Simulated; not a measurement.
The computed numbers are results of PBE, scalar-relativistic (collinear spin) in a plane-wave PAW code at 420 eV, 10×10×10 k-mesh, Gaussian smearing of 0.05 eV; PAW files: the program's generated set soft_2.

The calculation on XF2, where X is one element, gave:

| Item | Value |
| --- | --- |
| Space group | Fm-3m (No. 225) |
| Conventional cell | a = 5.878 Å, b = 5.878 Å, c = 5.878 Å, α = 90.00°, β = 90.00°, γ = 90.00° |
| Volume | 16.92 Å³/atom |
| Band gap | zero (metallic) |
| Density of states at the Fermi level | about 0.01 states/(eV·atom) (so small a value isn't resolved on this mesh) |
| Magnetic state | ferromagnetic |
| Site spin moments | X 6.75 μB |
| Spin moment of the cell | 7.00 μB |
| Bader charges | X 1.68; F -0.84 e |
| f electrons (orthogonalised atomic orbitals) | X 7.00 |
| Formation energy from the elements (0 K, uncorrected) | -3.76 eV/atom |
| Bulk modulus (Birch–Murnaghan) | 66 GPa |
| Pressure derivative B0′ | 4.7 |

Sites: X on 4a, F on 8c.

Problem. Which element is X?
A. Tb
B. Eu
C. Pm
D. Gd

Solution. B. X is Eu, so the compound is EuF2.

The start was a prototype's sites filled with these elements; the Crystallography Open Database holds the compound in this structure.

Without a U or exact exchange the f states pile up at the Fermi level, so the metal found here may be the functional's error. These numbers lack spin–orbit coupling. The run wasn't fully tested for a lower electronic state. Site moments are of spin, integrated over atomic spheres. The relaxed cell is 4 % larger in volume than the cell of this structure in the Crystallography Open Database (16.23 Å³/atom, 1963).

Timing: 8 of the runs behind this (inputs of 3 atoms) took 4.8 to 20 s of wall time each (median 5.7 s), on 2 threads of AMD EPYC 7R43 (Zen 3). Launch command: `dft run input.yaml --threads 2 --pin off --max-ram 2662MiB --backend cpu --events-out ev --progress --plain --runs-dir out`. The hosts were shared, and the program was a development build.
